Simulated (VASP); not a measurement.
# SnO: molecular dynamics at constant energy

SnO, Cmc2_1 (no. 36), 8 atoms in the cell. PBE, molecular dynamics; PAW potentials Sn, O (PBE set).

Ensemble: NVE; Starting temperature (K): 1600.

## Input

INCAR:
```
GGA      = PE             # functional
PREC     = Normal         # precision mode
ENCUT    = 400            # plane-wave cutoff, eV
EDIFF    = 1E-6           # SCF threshold, eV
NELMIN   = 4            
NELM     = 60             # most SCF steps
ALGO     = Normal         # electronic algorithm
LREAL    = Auto         
LASPH    = T              # aspherical terms in the spheres
ISMEAR   = 0              # smearing method
SIGMA    = 0.05           # smearing width, eV
ISYM     = 0            
LWAVE    = F              # write WAVECAR
LCHARG   = F              # write CHGCAR
IBRION   = 0              # ionic algorithm
NSW      = 60             # ionic steps
POTIM    = 1.0            # step
TEBEG    = 1600         
ISIF     = 2              # what is computed and relaxed
RANDOM_SEED= 335331 0 0   
MDALGO   = 1            
ANDERSEN_PROB= 0.0          
KPAR     = 2             
```

KPOINTS:
```
k-points
0
Gamma
  3 3 1
```

POSCAR:
```
SnO
1.0
    2.5000000000     -2.8600000000      0.0000000000
    2.5000000000      2.8600000000      0.0000000000
    0.0000000000      0.0000000000     11.1200000000
Sn O
4 4
Direct
    0.5590000000      0.4410000000      0.2460000000
    0.4410000000      0.5590000000      0.7460000000
    0.0000000000      0.0000000000      0.5000000000
    0.0000000000      0.0000000000      0.0000000000
    0.9300000000      0.4300000000      0.1200000000
    0.0700000000      0.5700000000      0.6200000000
    0.5700000000      0.0700000000      0.1200000000
    0.4300000000      0.9300000000      0.6200000000
```

Commands:
```
cat potpaw_PBE.64/Sn/POTCAR potpaw_PBE.64/O/POTCAR > POTCAR
mpirun -np 2 vasp_std > vasp.out
```

## Result

- Rise of the mean potential energy above the start (meV/atom): -352.0
- Mean temperature (K): 4687
- Electronic steps per ionic step after the first: 6.6

Course of the run:

| Time (fs) | Temperature (K) | Potential energy less the first (meV/atom) |
|---|---|---|
| 1 | 1587 | 0.0 |
| 6 | 4033 | -277.9 |
| 10 | 6900 | -603.2 |
| 15 | 7819 | -707.1 |
| 19 | 6128 | -515.7 |
| 24 | 2485 | -102.1 |
| 28 | 1267 | 36.1 |
| 33 | 3444 | -211.2 |
| 37 | 6105 | -513.4 |
| 42 | 6876 | -600.3 |
| 46 | 5607 | -456.0 |
| 51 | 3938 | -266.9 |
| 55 | 3650 | -234.2 |
| 60 | 5112 | -400.1 |

REPORT:
```
MDALGO =   1
         ANDERSEN_PROB =  0.00000000
               SCALING =       0
                 CNEXP =     9.000   14.000
           RANDOM_SEED =            335331                0                0

   original number of atomic DOF:         21
   number of independent constraints:      0
   number of active DOF:                  21

========================================
         MD step No.       1
========================================

  Atomic velocities initialized by STEP_tb

  >Energies
                    E_tot             E_pot             E_kin               EPS                ES
   e_b>   -0.36425163E+02   -0.37861286E+02    0.14361228E+01    0.00000000E+00    0.00000000E+00

  >Temperature
               T_sim     T_inst
   tmprt>   1600.000   1587.182

  >Thermostat, num. of collisions:                0

           RANDOM_SEED =            335331               96                0

[... steps left out ...]

========================================
         MD step No.      60
========================================

  >Energies
                    E_tot             E_pot             E_kin               EPS                ES
   e_b>   -0.36436060E+02   -0.41061969E+02    0.46259099E+01    0.00000000E+00    0.00000000E+00

  >Temperature
               T_sim     T_inst
   tmprt>   1600.000   5112.488

  >Thermostat, num. of collisions:                0

           RANDOM_SEED =            335331             2928                0
```

OSZICAR:
```
N       E                     dE             d eps       ncg     rms          rms(c)
DAV:   1     0.232705542593E+03    0.23271E+03   -0.15728E+04   250   0.110E+03
DAV:   2    -0.162882268137E+02   -0.24899E+03   -0.24272E+03   324   0.253E+02
DAV:   3    -0.474119551359E+02   -0.31124E+02   -0.30449E+02   314   0.928E+01
DAV:   4    -0.482220807540E+02   -0.81013E+00   -0.80733E+00   284   0.150E+01
DAV:   5    -0.482525836245E+02   -0.30503E-01   -0.30490E-01   356   0.227E+00    0.193E+01
DAV:   6    -0.403052378568E+02    0.79473E+01   -0.98689E+01   280   0.503E+01    0.138E+01
DAV:   7    -0.381233448754E+02    0.21819E+01   -0.18844E+01   314   0.206E+01    0.399E+00
DAV:   8    -0.378968010703E+02    0.22654E+00   -0.15911E+00   316   0.607E+00    0.232E+00
DAV:   9    -0.378696617712E+02    0.27139E-01   -0.13505E-01   273   0.237E+00    0.104E+00
DAV:  10    -0.378697383625E+02   -0.76591E-04   -0.15196E-01   348   0.140E+00    0.924E-01
DAV:  11    -0.378647987588E+02    0.49396E-02   -0.12538E-02   355   0.522E-01    0.699E-01
DAV:  12    -0.378607603361E+02    0.40384E-02   -0.10797E-02   315   0.439E-01    0.182E-01
[... left out ...]
     59 T=  4706. E= -.36434407E+02 F= -.40692652E+02 E0= -.40692652E+02  EK= 0.42582E+01 SP= 0.00E+00 SK= 0.00E+00
[... last step whole ...]
       N       E                     dE             d eps       ncg     rms          rms(c)
DAV:   1    -0.410585782534E+02   -0.36593E+00   -0.88704E-02   274   0.667E+00    0.874E-02
DAV:   2    -0.410620178984E+02   -0.34396E-02   -0.35497E-02   250   0.158E+00    0.663E-02
DAV:   3    -0.410619837657E+02    0.34133E-04   -0.29387E-04   372   0.105E-01    0.425E-02
DAV:   4    -0.410619694273E+02    0.14338E-04   -0.10300E-04   276   0.667E-02    0.200E-02
DAV:   5    -0.410619694405E+02   -0.13212E-07   -0.70317E-06   268   0.215E-02
     60 T=  5112. E= -.36436060E+02 F= -.41061969E+02 E0= -.41061969E+02  EK= 0.46259E+01 SP= 0.00E+00 SK= 0.00E+00
```

Limits: the start isn't an energy minimum, so the mean potential energy lies below its value there; 60 fs of 8 atoms are too short for converged averages; the cell is only 3.8 Å across, so each atom moves in step with near copies of itself.

VASP 6.6.1 took 310 s on 2 cores (Intel Xeon Platinum 8259CL @ 2.50GHz (Skylake/Cascade Lake)), a shared host.
